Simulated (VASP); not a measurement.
The system is GeRh.

```xyz
2
Lattice="3.0145 0.0000 0.0000 0.0000 3.0145 0.0000 0.0000 0.0000 3.0145" Properties=species:S:1:pos:R:3 pbc="T T T"
Ge    0.0000    0.0000    0.0000
Rh    1.5073    1.5073    1.5073
```

The cell was built by a generator and needn't be a form met in nature.

Base run:

```yaml
Program: VASP 6.6.1
Functional: r2SCAN
Potentials_or_basis: VASP PAW PBE potentials, release 64 (Ge_d, Rh_pv)
Cutoff: 520 eV
k_mesh: 6 × 6 × 6
Occupations: tetrahedron
Spin: no spin polarisation
```

Its results: band gap on the k mesh none (metal or under the smearing width); pressure 7.0 GPa.

Q: The run is repeated on the same cell with these changes: further incar settings from ALGO = Normal; EDIFF = 1e-07; NBANDS = 22 to ALGO = Normal; EDIFF = 1e-06; NBANDS = 22; hubbard terms from none to Rh d U = 5.0 eV. What comes out?

A: Band gap on the k mesh none (metal or under the smearing width); pressure 0.1 GPa.

Caveats: the PAW data sets were made with another functional, which shifts forces and pressure a little; U without spin polarisation on a metal has little footing (some runs); the U is typed as a test and isn't derived for this compound (some runs).

Not every run made on this cell is shown here.

Wall-clock times with 2 atoms in the input: r2SCAN single point, 76 s; r2SCAN+U single point, 80 s. They ran on one MPI rank of AMD EPYC 7R43 (Zen 3). Launch command: `mpirun -np 1 vasp_std > vasp.out`. This isn't a like-for-like benchmark. The hosts were shared with other jobs, which can slow a run.
